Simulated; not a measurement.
The calculation used DFT PBE, scalar-relativistic, plane waves, PAW. Each cell gets a short relaxation within its symmetry: 420 eV, a coarse mesh through Γ, smearing of 0.2 eV, at most 16 steps to 0.08 eV/Å and 0.8 GPa. No spin polarisation. Energies are free energies per atom, good to about 0.1 eV/atom between metallic cells, end volumes are rough, and groups of ends are read at 0.1 Å.

Two trial cells of CdSe4, not yet relaxed:

A.

Space group I4/mmm (No. 139). a = 4.500 Å, b = 4.500 Å, c = 12.890 Å, α = 90.00°, β = 90.00°, γ = 90.00°
```
atom  site  symmetry       x       y       z
  Cd    2a     4/mmm  0.0000  0.0000  0.0000
  Se    4d      -4m2  0.0000  0.5000  0.2500
  Se    4e       4mm  0.5000  0.5000  0.1200
```

B.

Space group P2_1/c (No. 14). a = 5.690 Å, b = 5.600 Å, c = 8.280 Å, α = 90.00°, β = 98.60°, γ = 90.00°
| atom | site | symmetry | x | y | z |
| --- | --- | --- | --- | --- | --- |
| Cd | 2a | -1 | 0.0000 | 0.5000 | 0.5000 |
| Se | 4e | 1 | 0.6100 | 0.3400 | 0.0600 |
| Se | 4e | 1 | 0.3000 | 0.2800 | 0.7900 |

Question: Compare their energies before and after the relaxation.

Answer: As given, B is lower by 0.25 eV/atom. Relaxed, B is lower by 0.16 eV/atom, so the order holds. A goes from I4/mmm at 26.1 Å³/atom to I4/mmm at 26.8 Å³/atom and gains 0.53 eV/atom. B goes from P2_1/c at 26.1 Å³/atom to P2_1/c at 30.4 Å³/atom and gains 0.44 eV/atom. The closest pair in A goes from Se–Se at 2.81 Å to Se–Se at 2.45 Å. The closest pair in B goes from Se–Se at 2.32 Å to Se–Se at 2.37 Å. At the end: counting Se atoms around Cd (those within 1.25 times the shortest such distance or 1.15 times the sum of covalent radii, 1.27 where that leaves under three; a plus sign parts nearer from farther groups), A has Cd 8 and B has Cd 2+2. A holds Se–Se pairs (shortest 2.45 Å); B holds Se–Se units of three or more atoms (shortest 2.37 Å).

No dispersion correction is applied, so the spacing and binding between layers, chains or molecules are poorly described (I4/mmm), and this can change margins and order among such cells.

Run times: of two of the runs behind this (PBE cell relaxation; inputs of 5 to 10 atoms), the shorter took 36 s of wall time and the longer 48 s, on one thread of AMD EPYC 9R45 (Zen 5). Launch command: `dft run input.yaml --threads 1 --pin off --max-ram 2560MiB --backend cpu --events-out ev --progress --plain --runs-dir out`. The hosts were shared, so the times are rough. The program was a development build.
